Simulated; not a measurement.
Crystal: CoP.

```
CELL_PARAMETERS angstrom
2.73911 0.00000 0.00000
0.00000 2.73911 0.00000
0.00000 0.00000 2.96042
ATOMIC_POSITIONS crystal
Co 0.00000 0.00000 0.00000
P 0.50000 0.50000 0.50000
```

The cell was built by a generator and needn't be a form met in nature.

Alike in all runs: program unnamed; functional PBE; potentials or basis built-in PAW; cutoff 420 eV (not typed: the program's choice for these potentials); k mesh 8 × 8 × 8; occupations fermi-dirac, width 0.05 eV.

Starts and where they ended:

```tsv
start	free energy over the lowest (meV/atom)	net moment (μB)	site or absolute moments (μB)	gap
collinear spin, ferromagnetic start of up to 1.5 μB; fixed moment 1.5	84.9	1.50	Co +1.32; P +0.16	-
collinear spin, ferromagnetic start of up to 1 μB; fixed moment 1	17.8	1.00	Co +0.95; P +0.06	-
collinear spin, ferromagnetic start of up to 3 μB; fixed moment 3	928.5	3.00	Co +2.23; P +0.50	-
collinear spin, program default start; fixed moment 0	5.5	0.00	-	-
collinear spin, ferromagnetic start of up to 2 μB; fixed moment 2	268.7	2.00	Co +1.64; P +0.27	-
collinear spin, ferromagnetic start of up to 0.5 μB; fixed moment 0.5	0.0	0.50	Co +0.51; P +0.01	-
collinear spin, ferromagnetic start of up to 2.5 μB; fixed moment 2.5	556.7	2.50	Co +1.96; P +0.37	-
collinear spin, ferromagnetic start of up to 4 μB; fixed moment 4	1895.9	4.00	Co +2.67; P +0.81	-
```

All polarised runs hold their moment fixed, so the table maps the energy against it. A still lower state may exist.

Caveats: the total moment is fixed, so each spin has its own Fermi level; a cell with one magnetic atom can't hold antiferromagnetic order, which such compounds often take (some runs).

Cost: 8 timed runs behind this (PBE single point; inputs of 2 atoms) needed 1.4 to 2.2 s of wall time each (median 1.9 s), on 2 threads of Arm Neoverse V2. Launch command: `dft run input.yaml --threads 2 --pin off --max-ram 5632MiB --backend cpu --events-out ev --progress --plain --runs-dir out`. The hosts were shared with other jobs. The program was a development build.
